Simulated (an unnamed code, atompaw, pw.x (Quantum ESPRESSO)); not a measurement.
# pw.x on sc Ca: one setting changed

Potential: PAW, atompaw 4.2.0.5, PBE; core [Ne], reference 3s2 3p6 3d0 4s2 4p0; waves: 3s (bound); 4s (bound); 3p (bound); 4p (bound, empty); 3d (bound, empty); 3d channel at 1.95 Ry; 4f channel at 0.2 Ry; local part: vpsmatchnc scheme with l = 4 at 1 Ry, radius 2.95 bohr; core correction: smooth core density matched at 2.15 bohr; augmentation: besselshape compensation charge, radius 2.65 bohr; PAW radius 3.00 bohr; waves and projectors: bloechl.

The reference run (k-mesh 9³, cutoffs 40/400 Ry, Fermi–Dirac 0.01 Ry, mixing_beta 0.4, conv_thr 1e-9, no spin) gives 0.04 GPa at 44.292 Å³/atom, where all-electron LAPW gives -0.01 GPa. This run, with its own iteration cap, changes input_dft to pbee, a wrong or extreme entry chosen on purpose.

```
&control
  calculation='scf', prefix='x', pseudo_dir='./', outdir='./tmp', tstress=.true., disk_io='none'
/
&system
  ibrav=0, nat=1, ntyp=1, ecutwfc=40, ecutrho=400, nbnd=12,
  occupations='smearing', smearing='fd', degauss=0.01, input_dft='pbee'
/
&electrons
  conv_thr=1e-09, mixing_beta=0.4, electron_maxstep=70
/
ATOMIC_SPECIES
Ca 1.0 Ca.UPF
CELL_PARAMETERS angstrom
  3.53814068 0.00000000 0.00000000
  0.00000000 3.53814068 0.00000000
  0.00000000 0.00000000 3.53814068
ATOMIC_POSITIONS crystal
Ca 0.0000 0.0000 0.0000
K_POINTS automatic
9 9 9 0 0 0
```

```bash
pw.x < Ca.scf.in > Ca.scf.out
```

Problem. How does the run end?

Solution. It converges in 10 iterations; the free energy moves by +929.92 eV/atom and the pressure by +20.12 GPa. The name is a misspelling that pw.x reads only in part, so most of exchange and correlation is missing and the result is not meaningful.

```
Exchange-correlation= PBEE
     Message from routine setup:
     using ibrav=0 with symmetry is DISCOURAGED, use correct ibrav instead
     lattice parameter (alat)  =       6.6861  a.u.
     unit-cell volume          =     298.8972 (a.u.)^3
     number of electrons       =        10.00
     number of Kohn-Sham states=           12
     kinetic-energy cutoff     =      40.0000  Ry
     charge density cutoff     =     400.0000  Ry
     scf convergence threshold =      1.0E-09
     Exchange-correlation= PBEE
     number of k points=    35  Fermi-Dirac smearing, width (Ry)=  0.0100
     iteration #  1     ecut=    40.00 Ry     beta= 0.40
     total energy              =     -64.89495082 Ry
     estimated scf accuracy    <       1.24284419 Ry
     iteration #  2     ecut=    40.00 Ry     beta= 0.40
     total energy              =     -65.13439863 Ry
     estimated scf accuracy    <       0.03130202 Ry
     iteration #  3     ecut=    40.00 Ry     beta= 0.40
     total energy              =     -65.14662965 Ry
     estimated scf accuracy    <       0.00051592 Ry
     [... 4 iterations left out ...]
     iteration #  8     ecut=    40.00 Ry     beta= 0.40
     total energy              =     -65.14672021 Ry
     estimated scf accuracy    <          6.6E-09 Ry
     iteration #  9     ecut=    40.00 Ry     beta= 0.40
     total energy              =     -65.14672022 Ry
     estimated scf accuracy    <          2.0E-09 Ry
     iteration # 10     ecut=    40.00 Ry     beta= 0.40
     the Fermi energy is    13.0767 ev
!    total energy              =     -65.14672022 Ry
     estimated scf accuracy    <          2.0E-11 Ry
     smearing contrib. (-TS)   =      -0.00403599 Ry
     convergence has been achieved in  10 iterations
          total   stress  (Ry/bohr**3)                   (kbar)     P=      201.58
     Message from routine punch:
     Nothing written, as per user request (disk_io='none')
```

The run took about 17 s on one core of a shared server CPU.

Quantum ESPRESSO was version 7.5.
